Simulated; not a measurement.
Gaps and volumes of ordered (B,Al)Sb (zincblende)

Small ordered supercells, each relaxed with r2SCAN; x is the share of Al. They stand for particular orderings, not for the random alloy. The cells were built from prototypes, so some may not be known phases; spin polarisation is off.

- AlB3Sb4 (Cm, 8 atoms): space group Cm (No. 8), monoclinic; conventional cell a = 12.899 Å, b = 3.858 Å, c = 6.777 Å, β = 99.7°, 20.78 Å³ an atom. B is surrounded by 4 Sb at 2.29–2.38 Å; B is surrounded by 4 Sb at 2.29–2.37 Å; B is surrounded by 4 Sb at 2.25–2.32 Å; Al is surrounded by 4 Sb at 2.54–2.61 Å; Sb is surrounded by 3 B at 2.36–2.37 Å and 1 Al at 2.61 Å; Sb is surrounded by 4 B at 2.32–2.38 Å; Sb is surrounded by 3 B at 2.29–2.30 Å and 1 Al at 2.57 Å; Sb is surrounded by 2 B at 2.25–2.29 Å and 2 Al at 2.54 Å.
- AlBSb2 (P-4m2, 4 atoms): the symmetry is P-4m2 (No. 115, tetragonal); conventional cell a = 4.006 Å, c = 5.880 Å, 23.60 Å³ an atom. Around B lie 4 Sb at 2.37 Å; around Sb lie 2 B at 2.37 Å and 2 Al at 2.61 Å; around Al lie 4 Sb at 2.61 Å.
- Al2BSb3 (P3m1, 6 atoms): the symmetry is P3m1 (No. 156, trigonal); conventional cell a = 4.157 Å, c = 10.330 Å, 25.76 Å³ an atom. Around B lie 4 Sb at 2.29–2.50 Å; around Al lie 4 Sb at 2.60–2.67 Å; around Al lie 4 Sb at 2.60–2.65 Å; around Sb lie 3 B at 2.50 Å and 1 Al at 2.67 Å; around Sb lie 4 Al at 2.60–2.65 Å; around Sb lie 1 B at 2.29 Å and 3 Al at 2.60 Å.
- Al3BSb4 (P-43m, 8 atoms): space group P-43m (No. 215), cubic; conventional cell a = 5.958 Å, 26.44 Å³ an atom. Around B lie 4 Sb at 2.37 Å; around Sb lie 1 B at 2.37 Å and 3 Al at 2.66 Å; around Al lie 4 Sb at 2.66 Å.

d is direct, i indirect.
```
                    cell      x  volume (Å³/atom)        gap, PBE (eV)     gap, r2SCAN (eV)  gap, HSE06 (eV)
   AlB3Sb4 (Cm, 8 atoms)  0.250             20.78      0.16 i (Γ → L₂)      0.29 i (Γ → L₂)  0.69 i (Γ → L₂)
 AlBSb2 (P-4m2, 4 atoms)  0.500             23.60                    0           0.13 d (Γ)       0.56 d (Γ)
 Al2BSb3 (P3m1, 6 atoms)  0.667             25.76  none (overlap 0.13)  none (overlap 0.02)       0.18 d (Γ)
Al3BSb4 (P-43m, 8 atoms)  0.750             26.44       0.05 i (Γ → R)       0.21 i (Γ → R)   0.58 i (Γ → R)
```

No spin-orbit coupling is included; it can move band edges with weight on the heavy atoms by tenths of an eV.

Overlapping bands make a metal at that level, for which these meshes are coarse; small forces, stresses and energy differences are uncertain. A small overlap in a semilocal functional can be an artefact that a hybrid or GW lifts.

The meshes of the hybrids are coarse, so their gaps aren't converged to the digits shown.

Wall times with 4 to 8 atoms in the input: PBE band structure (4 runs), 2.3 to 50 s each; r2SCAN single point (4 runs), 1.9 to 67 s each; PBE relaxation (3 runs), 3.1 to 25 s each; r2SCAN relaxation (4 runs), 6.2 s to 3 min each; HSE06 single point (4 runs), 50 s to 7.8 min each. They ran on 2 to 4 threads of various AMD EPYC, Arm Neoverse and Intel Xeon processors (where recorded). Launch command of the longest: `dft run input.yaml --threads 4 --pin off --max-ram 6451MiB --backend cpu --events-out ev --progress --plain --runs-dir out`. This isn't a like-for-like benchmark. Some hosts were shared, and the program was a development build.
